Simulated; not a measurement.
Input

```yaml
crystal:
  lattice:
    - [5.8925520172, 0.0, 0.0]
    - [-2.9462760086, 5.10309974, 0.0]
    - [0.0, 0.0, 3.5054696199]
  atoms:
    - { symbol: Pb, position: [0.0, 1.0, 0.0] }
    - { symbol: Pb, position: [0.3333333333, 0.6666666667, 0.5] }
    - { symbol: Pb, position: [0.6666666667, 0.3333333333, 0.5] }
hamiltonian:
  xc: blyp
  pseudopotentials:
    kind: paw
    paw:
      Pb: "pseudopotentials/Pb.paw"
basis:
  ecutwfc: 420
  fft_grid_basis: typed
kpoints:
  mp_grid: { grid: [8, 8, 12], shift: [0, 0, 0] }
magnetization:
  spin_polarized: false
scf:
  occupations: { method: fermi_dirac, width: 0.1 }
output:
  write_density: true
  write_potential: true
  elf: true
  volumetric_format: npy
```

Output

```
Engine: dft, aarch64-unknown-linux-gnu
Pseudopotentials: kind: paw
Pseudopotential: Pb, paw, valence charge 14, recommended cutoff 420 eV (normal) 
Functional definition: BLYP
  parameter beta = 0.0042
  parameter a = 0.04918
  parameter b = 0.132
  parameter c = 0.2533
  parameter d = 0.349
  exchange = b88_x(beta = beta)
  correlation = lyp_c(a = a, b = b, c = c, d = d)
Crystal: 3 atoms, lattice volume = 105.410 Å³
Basis set: ecut = 420 eV, 2063 PW (Γ), exchange–correlation on 80×80×48 points (8 copies of the dense FFT grid, shifted against one another)
Bands: 26, of which v1, the nominal top of the filled ones, is band 21 counted from 1 (20 counted from 0)
Symmetry: 24 space group operations
Space group: P6/mmm (ITA 191), of the structure as read, at distance tolerance 4.7e-5 Å
k-points: 70 of 768
Non-local potential: Pb, projectors of the file, l = 0: 2, l = 1: 2, l = 2: 2, l = 3: 2
PAW form: soft (Blöchl's): semilocal exchange-correlation on the pseudo side does not see the compensation charge
PAW frozen core: Pb, regenerated for the run's functional, and the local potential with it (the file was generated under x = pbe(κ = 0.804, μ = 0.2195149727645171), c = pbe(β = 0.06672455060314922))
PAW one-centre angular grid: Pb, 590 points (default); XC on 64 Gauss nodes
Initial density: superposition of atomic densities (neutral atoms: chi_scale 0, normalization atom), corrected by the library's trained network
Initial wavefunctions: pseudopotential atomic-orbital guess
Functional: x = b88, c = lyp
SCF iter   1: F=—  HF=-35803.856503 eV  |F-HF|=—  |Δ(HF+E_count)|=         —  Δρ=5.39e-3  dr2=2.63e-2  ethr=1.77e-3  ⟨swp⟩=7.0  Hψ=8533  notcnv=0
SCF iter   2: F=—  HF=-35803.852264 eV  |F-HF|=—  |Δ(HF+E_count)|=   4.24e-3  Δρ=3.24e-3  dr2=1.09e-2  ethr=6.27e-5  ⟨swp⟩=1.0  Hψ=2382  notcnv=0
SCF iter   3: F=—  HF=-35803.851963 eV  |F-HF|=—  |Δ(HF+E_count)|=   3.00e-4  Δρ=7.11e-4  dr2=7.72e-4  ethr=2.59e-5  ⟨swp⟩=2.4  Hψ=3325  notcnv=0
SCF iter   4: F=—  HF=-35803.852108 eV  |F-HF|=—  |Δ(HF+E_count)|=   1.44e-4  Δρ=5.89e-4  dr2=2.28e-4  ethr=1.84e-6  ⟨swp⟩=2.0  Hψ=3308  notcnv=0
SCF iter   5: F=—  HF=-35803.852035 eV  |F-HF|=—  |Δ(HF+E_count)|=   7.28e-5  Δρ=7.63e-5  dr2=6.06e-6  ethr=5.43e-7  ⟨swp⟩=2.0  Hψ=3083  notcnv=0
SCF iter   6: F=—  HF=-35803.852041 eV  |F-HF|=—  |Δ(HF+E_count)|=   6.58e-6  Δρ=2.14e-5  dr2=6.66e-7  ethr=1.44e-8  ⟨swp⟩=2.0  Hψ=2281  notcnv=0
SCF iter   7: F=-35803.852042 eV  HF=-35803.852042 eV  |F-HF|=7.34e-9  |Δ(HF+E_count)|=   6.15e-7  Δρ=5.58e-6  dr2=5.22e-8  ethr=2.38e-10  ⟨swp⟩=5.1  Hψ=5978  notcnv=0
SCF 1 converged in 7 iterations: F = -35803.852042 eV  dr2 = 5.22e-8
SCF converged after 7 iterations
Free energy (F): -35803.852042 eV
Harris-Foulkes:  -35803.852042 eV  (|F-HF|=7.34e-9)
Internal energy: -35803.797836 eV  (E = F + TS)
E sigma→0 (E₀):  -35803.824939 eV
Entropy (-TS):   -0.054206 eV (-18.069 meV/atom)
Fermi energy:    9.322331 eV
--- Per-component energies (eV) ---
  E_band       = -175.400635
  E_kinetic    = 865.059718
  E_local      = -3343.080448  (includes V_loc(G=0)·N_el)
  E_nonlocal   = 1040.612295
  E_hartree    = 1321.002392
  E_xc         = -653.485242
  E_vxc        = -386.623819  (∫ρ·V_xc dr)
  E_paw        = -31306.037140  (= ΣΔE_a)
  E_vpaw       = -993.380153  (= ΣTr[D̂ρ^β])
  E_aug_tail   = 0.000150  (compensation charges beyond the density's cutoff)
  E_ewald      = -3727.526435
  E_core_change = -0.343127  (= ΣΔE_core)
  E_smearing   = -0.054206  (= −TS)
  E_closure    = 0.000000  (closes the sum)
  Σ components = -35803.852042   (vs F -35803.852042, Δ=0.00e0)
--- Band table (eV; the first three rows and the last of 70) ---
  k-point 0: bands = ["-7.8984", "-7.7778", "-7.7778", "-7.7241", "-7.7241", "-7.7194", "-7.6029", "-7.5896", "-7.5896", "-7.5118", "-7.5118", "-7.4949", "-7.4949", "-7.4384", "-7.4384", "-1.5813", "1.5357", "1.9355", "7.6104", "7.6104", "7.7013", "7.7013", "12.2242", "15.4497", "15.4497", "15.7873"]
  k-point 1: bands = ["-7.8815", "-7.7786", "-7.7786", "-7.7316", "-7.7316", "-7.7042", "-7.5893", "-7.5893", "-7.5853", "-7.5162", "-7.5162", "-7.4927", "-7.4927", "-7.4435", "-7.4435", "-1.4996", "1.5798", "2.0034", "7.6871", "7.6871", "7.7955", "7.7955", "11.4138", "14.8740", "15.0919", "15.3633"]
  k-point 2: bands = ["-7.8353", "-7.7814", "-7.7814", "-7.7512", "-7.7512", "-7.6627", "-7.5884", "-7.5884", "-7.5371", "-7.5278", "-7.5278", "-7.4882", "-7.4882", "-7.4566", "-7.4566", "-1.2560", "1.6988", "2.2035", "7.9088", "7.9088", "8.0747", "8.0747", "9.9611", "13.1811", "13.4836", "14.9955"]
  k-point 69: bands = ["-7.8143", "-7.8122", "-7.7729", "-7.7684", "-7.6815", "-7.6603", "-7.5872", "-7.5836", "-7.5663", "-7.5576", "-7.5509", "-7.5097", "-7.3997", "-7.3720", "-7.3664", "1.6318", "1.7797", "1.9604", "6.2664", "6.7222", "7.2267", "10.0393", "11.1998", "11.2126", "11.6133", "11.9976"]
```

The run behind this (3 atoms in its input) took 6 s of wall time on 2 threads (processor not recorded). The program was a development build.
